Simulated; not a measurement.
Wurtzite SnSe, relaxed with r2SCAN, was run in a PAW code under altered settings. All numbers are computed, without spin polarisation but where a row says otherwise.

```xyz
4
Lattice="5.0748 0.0000 0.0000 -2.5374 4.3949 0.0000 0.0000 0.0000 6.1737" Properties=species:S:1:pos:R:3 pbc="T T T"
Sn    0.0000    2.9299   -0.2416
Sn    2.5374    1.4650    2.8452
Se    0.0000    2.9299    2.5567
Se    2.5374    1.4650    5.6436
```

The base run's other keys:
```yaml
kpoints:
  mp_grid: { grid: [6, 6, 4] }
hamiltonian:
  xc: pbe
scf:
  occupations: { method: fixed }
  n_extra_bands: 5
```

It takes 7 iterations with 2715 plane waves at 420 eV and 21 k points, and leaves a mean stress of +0.86 GPa. The gap over this mesh is 0.877 eV. It ran on 4 threads of Arm Neoverse N1, on a shared host.

Outcomes, with energy and stress as changes against the base:
```csv
setting,outcome,ΔF (meV/atom),Δ mean stress (GPa),gap on the mesh (eV),iterations,wall time
basis.ecutwfc: 250,"converged, warned",+450,+0.06,0.900,7,2.2 s
hamiltonian.xc: lda,converged,–,-3.16,0.842,7,4.6 s
scf.occupations: methfessel_paxton 0.5,converged,+6.0,+0.01,0.877,7,4.3 s
scf.occupations: methfessel_paxton 0.001,converged,0.0,0.00,0.877,7,4.7 s
"kpoints.mp_grid.shift: [0, 0, 0.5]",converged,-6.6,-0.09,1.132,7,3.2 s
scf.occupations: gaussian 0.05,converged,0.0,0.00,0.877,7,4.7 s
scf.convergence.dr2_threshold: 1e-12,converged,0.0,0.00,0.877,11,5.6 s
scf.occupations: cold 0.5,converged,0.0,0.00,0.877,14,9.7 s
scf.mixing.ndim: 2,converged,0.0,0.00,0.877,9,5.5 s
scf.n_extra_bands: 0,converged,0.0,0.00,0.877,7,4.1 s
"kpoints.mp_grid.shift: [0.5, 0.5, 0.5]","converged, warned",-6.5,-0.09,1.243,7,5 s
scf.occupations: tetrahedron,"converged, warned",0.0,–,0.877,7,4.3 s
hamiltonian.dispersion: d4,"converged, warned",-324,-0.99,0.877,7,4.5 s
scf.convergence.dr2_threshold: 1.0,"converged, warned",0.0,0.0,0.877,6,5.1 s
```
A dash marks a value that wasn't obtained or can't be compared. Stress is positive in compression. Its mean hides that meshes of lower symmetry stress the axes unequally. The base took 5.8 s.

- basis.ecutwfc: 250. 1263 plane waves in place of 2715. The free energy moves by +450 meV an atom, the mean stress by +0.06 GPa and the gap on the mesh by +0.023 eV (to 0.900). The basis is too small: these are errors of the cutoff. Warned: cutoff below recommended.
- hamiltonian.xc: lda. The mean stress moves by -3.16 GPa and the gap on the mesh by -0.034 eV (to 0.842). It's another functional on the same cell, so totals aren't comparable.
- kpoints.mp_grid.shift: [0.5, 0.5, 0.5]. The free energy moves by -6.5 meV an atom, the mean stress by -0.09 GPa (single components by up to 0.5) and the gap on the mesh by +0.366 eV (to 1.243). The mesh breaks the crystal's symmetry, so the stress, and any force that symmetry no longer fixes, lose it too. The gap changes mostly because other points are sampled; a mesh that misses a band edge overestimates it. Warned: symmetry narrowed by mesh.
- scf.occupations: tetrahedron. Energy, stress and gap stay within 1 meV an atom, 0.1 GPa and 0.005 eV of the base. Warned: band table not solved further, tetrahedron derivatives may miss energy slope.
- hamiltonian.dispersion: d4. The free energy moves by -324 meV an atom, the mean stress by -0.99 GPa and the gap on the mesh by 0.000 eV (to 0.877). A pairwise correction adds to energy, forces and stress and leaves the bands alone. Warned: dispersion switch in reach.
- scf.convergence.dr2_threshold: 1.0. It converges in 6 iterations against the base's 7. Even so loose a threshold leaves the results unchanged here, which can't be counted on. Warned: force scf threshold loose, stress scf threshold loose, unresolved pair at count.

Within 1 meV an atom, 0.1 GPa and 0.005 eV of the base stay: scf.occupations: methfessel_paxton 0.001; scf.occupations: gaussian 0.05; scf.convergence.dr2_threshold: 1e-12; scf.occupations: cold 0.5; scf.mixing.ndim: 2; scf.n_extra_bands: 0; scf.occupations: tetrahedron; scf.convergence.dr2_threshold: 1.0.

No spin-orbit coupling is included; it can move band edges with weight on the heavy atoms by tenths of an eV.
